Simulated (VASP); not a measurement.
# InP: gap at zero temperature by random displaced supercells

InP, F-43m (no. 216), 2 atoms in the cell. PBE, Monte Carlo sampling of harmonic displacements in a supercell; PAW potentials In_d, P (PBE set).

Variation: 12 random structures at 0.0 K; Supercell: 3 × 3 × 3; Quantum statistics: yes.

## Input

INCAR.step1:
```
PREC = Accurate
ENCUT = 300
EDIFF = 1E-8
LREAL = False
LASPH = True
LWAVE = False
LCHARG = False
ALGO = Normal
NELM = 100
ISMEAR = 0
SIGMA = 0.01
EFERMI = MIDGAP
GGA = PE
IBRION = 2
ISIF = 3
NSW = 60
EDIFFG = -0.001
```

INCAR.step2:
```
PREC = Accurate
ENCUT = 300
EDIFF = 1E-7
LREAL = False
LASPH = True
LWAVE = False
LCHARG = False
ALGO = Normal
NELM = 100
ISMEAR = 0
SIGMA = 0.01
EFERMI = MIDGAP
GGA = PE
IBRION = 6
NFREE = 2
POTIM = 0.015
NSW = 1
PHON_LMC = True
PHON_NSTRUCT = 12
TEBEG = 0.0
PHON_LBOSE = True
KPAR = 2
```

INCAR.step3:
```
PREC = Normal
ENCUT = 300
EDIFF = 1E-6
LREAL = Auto
LASPH = True
LWAVE = False
LCHARG = False
ALGO = Normal
NELM = 100
ISMEAR = 0
SIGMA = 0.01
EFERMI = MIDGAP
GGA = PE
NCORE = 2
NBANDS = 267
```

KPOINTS.step1:
```
k-points
0
Gamma
  9 9 9
```

KPOINTS.step2:
```
Automatic mesh
0
Gamma
  2 2 2
  0 0 0
```

POSCAR.step1:
```
InP
1.0
    0.0000000000      2.9305000000      2.9305000000
    2.9305000000      0.0000000000      2.9305000000
    2.9305000000      2.9305000000      0.0000000000
In P
1 1
Direct
    0.0000000000      0.0000000000      0.0000000000
    0.7500000000      0.7500000000      0.7500000000
```

POSCAR.step2:
```
In P
 1.0000000000000000
     0.0000000000000000    8.9234442922561996    8.9234442922561996
     8.9234442922561996    0.0000000000000000    8.9234442922561996
     8.9234442922561996    8.9234442922561996    0.0000000000000000
 In  P
  27  27
Direct
  0.0000000000000000  0.0000000000000000 -0.0000000000000000
  0.0000000000000000  0.0000000000000000  0.3333333333333333
  0.0000000000000000  0.0000000000000000  0.6666666666666666
  0.0000000000000000  0.3333333333333333 -0.0000000000000000
 -0.0000000000000000  0.3333333333333333  0.3333333333333334
  0.0000000000000001  0.3333333333333335  0.6666666666666665
  0.0000000000000000  0.6666666666666666 -0.0000000000000000
  0.0000000000000000  0.6666666666666667  0.3333333333333333
 -0.0000000000000001  0.6666666666666665  0.6666666666666667
  0.3333333333333333  0.0000000000000000 -0.0000000000000000
  0.3333333333333333 -0.0000000000000000  0.3333333333333334
  0.3333333333333335  0.0000000000000001  0.6666666666666665
  0.3333333333333333  0.3333333333333333 -0.0000000000000000
  0.3333333333333333  0.3333333333333333  0.3333333333333333
  0.3333333333333333  0.3333333333333333  0.6666666666666667
  0.3333333333333333  0.6666666666666666 -0.0000000000000000
  0.3333333333333335  0.6666666666666669  0.3333333333333331
  0.3333333333333336  0.6666666666666669  0.6666666666666664
  0.6666666666666666  0.0000000000000000 -0.0000000000000000
  0.6666666666666667  0.0000000000000000  0.3333333333333333
  0.6666666666666665 -0.0000000000000001  0.6666666666666667
  0.6666666666666666  0.3333333333333333 -0.0000000000000000
  0.6666666666666669  0.3333333333333335  0.3333333333333331
  0.6666666666666669  0.3333333333333336  0.6666666666666664
  0.6666666666666666  0.6666666666666666 -0.0000000000000000
  0.6666666666666666  0.6666666666666666  0.3333333333333334
  0.6666666666666666  0.6666666666666666  0.6666666666666666
  0.2500000000000000  0.2500000000000000  0.2500000000000000
  0.2500000000000000  0.2500000000000000  0.5833333333333333
  0.2500000000000000  0.2500000000000000  0.9166666666666665
  0.2500000000000000  0.5833333333333333  0.2500000000000000
  0.2499999999999998  0.5833333333333330  0.5833333333333335
  0.2499999999999998  0.5833333333333333  0.9166666666666667
  0.2500000000000000  0.9166666666666665  0.2500000000000000
  0.2500000000000001  0.9166666666666667  0.5833333333333331
  0.2499999999999998  0.9166666666666667  0.9166666666666667
  0.5833333333333333  0.2500000000000000  0.2500000000000000
  0.5833333333333330  0.2499999999999998  0.5833333333333335
  0.5833333333333333  0.2499999999999998  0.9166666666666667
  0.5833333333333333  0.5833333333333333  0.2500000000000000
  0.5833333333333333  0.5833333333333333  0.5833333333333333
  0.5833333333333333  0.5833333333333333  0.9166666666666667
  0.5833333333333331  0.9166666666666663  0.2500000000000001
  0.5833333333333333  0.9166666666666667  0.5833333333333333
  0.5833333333333333  0.9166666666666667  0.9166666666666667
  0.9166666666666665  0.2500000000000000  0.2500000000000000
  0.9166666666666667  0.2500000000000001  0.5833333333333331
  0.9166666666666667  0.2499999999999998  0.9166666666666667
  0.9166666666666663  0.5833333333333331  0.2500000000000001
  0.9166666666666667  0.5833333333333333  0.5833333333333333
  0.9166666666666667  0.5833333333333333  0.9166666666666667
  0.9166666666666667  0.9166666666666667  0.2499999999999998
  0.9166666666666667  0.9166666666666667  0.5833333333333333
  0.9166666666666667  0.9166666666666667  0.9166666666666667
```

Commands (each step's output is kept before the next begins; the step before writes the POSCAR.T files):
```
cat potpaw_PBE.64/In_d/POTCAR potpaw_PBE.64/P/POTCAR > POTCAR
cp INCAR.step1 INCAR
cp KPOINTS.step1 KPOINTS
cp POSCAR.step1 POSCAR
mpirun -np 8 vasp_std > vasp.out
cp CONTCAR POSCAR
cp INCAR.step2 INCAR
cp KPOINTS.step2 KPOINTS
cp POSCAR.step2 POSCAR
mpirun -np 8 vasp_std > vasp.out
cp INCAR.step3 INCAR
mpirun -np 8 vasp_std > vasp.out
cp POSCAR.T=0.10 POSCAR
mpirun -np 8 vasp_std > vasp.out
cp POSCAR.T=0.1 POSCAR
mpirun -np 8 vasp_std > vasp.out
cp POSCAR.T=0.11 POSCAR
mpirun -np 8 vasp_std > vasp.out
cp POSCAR.T=0.12 POSCAR
mpirun -np 8 vasp_std > vasp.out
cp POSCAR.T=0.2 POSCAR
mpirun -np 8 vasp_std > vasp.out
cp POSCAR.T=0.3 POSCAR
mpirun -np 8 vasp_std > vasp.out
cp POSCAR.T=0.4 POSCAR
mpirun -np 8 vasp_std > vasp.out
cp POSCAR.T=0.5 POSCAR
mpirun -np 8 vasp_std > vasp.out
cp POSCAR.T=0.6 POSCAR
mpirun -np 8 vasp_std > vasp.out
cp POSCAR.T=0.7 POSCAR
mpirun -np 8 vasp_std > vasp.out
cp POSCAR.T=0.8 POSCAR
mpirun -np 8 vasp_std > vasp.out
cp POSCAR.T=0.9 POSCAR
mpirun -np 8 vasp_std > vasp.out
```

## Result

- Mean change of the gap (meV): -19
- Standard error (meV): 1

Gap at the supercell's Gamma point:

| sample | averaged edges (eV) | extreme levels (eV) | change (meV) |
|---|---|---|---|
| 1 | 0.442 | 0.417 | -20.4 |
| 2 | 0.439 | 0.397 | -22.6 |
| 3 | 0.443 | 0.430 | -19.3 |
| 4 | 0.441 | 0.408 | -21.1 |
| 5 | 0.440 | 0.402 | -21.9 |
| 6 | 0.449 | 0.398 | -12.7 |
| 7 | 0.444 | 0.403 | -18.3 |
| 8 | 0.434 | 0.419 | -27.6 |
| 9 | 0.444 | 0.418 | -17.5 |
| 10 | 0.447 | 0.425 | -14.6 |
| 11 | 0.446 | 0.428 | -16.0 |
| 12 | 0.445 | 0.406 | -17.3 |

Limits: The shift is that of supercells of 54 atoms and isn't converged in their size; A dozen random samples leave the standard error given; the gap is that between states which the supercell folds onto Gamma, and can miss the true band edges; runs without spin-orbit coupling miss its shifts and splittings of the bands, which are large with heavy elements; in this polar crystal the coupling to long waves, often the larger part of the shift, is missing.

VASP 6.6.1 took 12780 s on 8 cores (Intel Xeon Platinum 8259CL @ 2.50GHz (Skylake/Cascade Lake)), a shared host.
